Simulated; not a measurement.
# From formation energies to a reaction energy: Zn3Cd2O5

Method: DFT PBE, scalar-relativistic, plane waves, PAW. Settings: cutoff 420 eV, Γ-centred meshes spaced at most about 0.3 Å⁻¹, and about 0.25 Å⁻¹ or finer for metals (2π included), Gaussian smearing. No spin polarisation.

Energies over the elements count from the elements' standard structures at the same level (O₂ as a molecule), with no fitted energy shifts.

All energies are static (0 K, no zero-point motion).

A trial structure of Zn3Cd2O5 (reached from: Zn and Cd ordered on rock salt sites; relaxed: space group I4/mmm (No. 139), a = 3.245 Å, c = 22.171 Å) has a formation energy of -1.121 eV/atom. At its composition the lowest mixture among the elements and 7 reference phases computed alike (others may be missing) consists of these:

```
       phase         source  ΔE_f (eV/atom)
 CdO (Fm-3m)  textbook type          -1.010
ZnO (P6_3mc)            COD          -1.424
```

**Question.** Write the balanced decomposition and find its energy per atom, per formula unit and per mole of formula units.

**Answer.** Balancing Zn, Cd and O gives Zn3Cd2O5 → 2 CdO + 3 ZnO. The left side holds 10 atoms, and the products take 4/10 (CdO) and 6/10 (ZnO) of them. The mixture therefore lies at 4/10 × (-1.010) + 6/10 × (-1.424) = -1.258 eV/atom. The reaction energy is -1.258 − (-1.121) = -0.137 eV/atom. Times 10 atoms that is -1.370 eV per Zn3Cd2O5, and times 96.485 it is -132 kJ per mole of Zn3Cd2O5. Decomposition is downhill, so the trial structure is unstable against this mixture.
